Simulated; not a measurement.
All numbers below come from an electronic-structure code, DFT PBE, scalar-relativistic, plane waves, PAW, and for the lanthanide a 4f-in-core norm-conserving potential. Settings: cutoff 660 eV, Γ-centred meshes spaced at most about 0.3 Å⁻¹, and about 0.25 Å⁻¹ or finer for metals (2π included), Gaussian smearing. No spin polarisation in the final relaxations.

Temperature and zero-point effects are left out. All come from trial cells, and lower structures may exist.

**Question.** Order these relaxed structures of Nd2AlO by energy, lowest first, with the energy over the lowest of them.
A.

```
Nd Al O
1.0
     3.18205    0.00000    0.00000
     0.00000    3.18205    0.00000
     0.00000    0.00000    7.90240
Nd Al O
2 1 1
Cartesian
  0.0000 0.0000 5.5535
  0.0000 0.0000 2.3489
  1.5910 1.5910 0.0000
  1.5910 1.5910 3.9512
```

B.

```
Nd Al O
1.0
     5.15473    0.00000    0.00000
     0.00000    5.15473    0.00000
     0.00000    0.00000    3.23979
Nd Al O
2 1 1
Cartesian
  2.5774 0.0000 1.6199
  0.0000 2.5774 1.6199
  2.5774 2.5774 0.0000
  0.0000 0.0000 0.0000
```

C.

```
Nd Al O
1.0
     5.28832    0.00000    0.00000
    -2.64416    4.57982    0.00000
     0.00000    0.00000    3.61636
Nd Al O
2 1 1
Direct
  0.33333 0.66667 0.00000
  0.66667 0.33333 0.00000
  0.00000 0.00000 0.50000
  0.00000 0.00000 0.00000
```

D.

```
Nd Al O
1.0
     3.49262    0.00000    0.00000
    -1.74631    3.02470    0.00000
     0.00000    0.00000    8.24955
Nd Al O
2 1 1
Direct
  0.00000 0.00000 0.80340
  0.00000 0.00000 0.19660
  0.66667 0.33333 0.50000
  0.66667 0.33333 0.00000
```

**Answer.** D (0 meV/atom), A (104 meV/atom), C (489 meV/atom), B (503 meV/atom). Forms: D P-6m2; A P4/mmm; C P6/mmm; B P4/mmm. Counting Al or Nd atoms around O (for each partner element, those within 1.25 times its shortest distance or 1.15 times the sum of covalent radii, where it is the nearest in units of that sum or under 1.3; a plus sign parts groups by distance over the sum of covalent radii): D has O 6; A has O 8; C has O 2+6; B has O 8.

The k mesh leaves some 4 meV/atom of noise in the energy of each metallic cell. In P-6m2, P4/mmm at 20.0 Å³/atom, P6/mmm, P4/mmm at 21.5 Å³/atom an odd number of valence electrons (the lanthanide is held trivalent, its 4f shell in the core) allows no gap without spin; another valence of the lanthanide, a larger cell or a magnetic state could open one. A magnetic state wasn't ruled out in cells without spin, among them P-6m2, P4/mmm at 20.0 Å³/atom, P4/mmm at 21.5 Å³/atom. Cells relaxed within their symmetry can be saddle points. Some structure types and database cells were kept out of the candidates from the start, so a known form may be missing.

The lanthanide is trivalent by construction, without f bands, f moments or other valences.

Time and hardware: 4 of the runs behind this (PBE cell relaxation; inputs of 4 atoms) took 2.1 to 4.2 min of wall time each, on one thread of Intel Xeon Platinum 8488C (Sapphire Rapids). Launch command: `dft run input.yaml --threads 1 --pin off --max-ram 2560MiB --backend cpu --events-out ev --progress --plain --runs-dir out`. The hosts were shared, and the program was a development build.
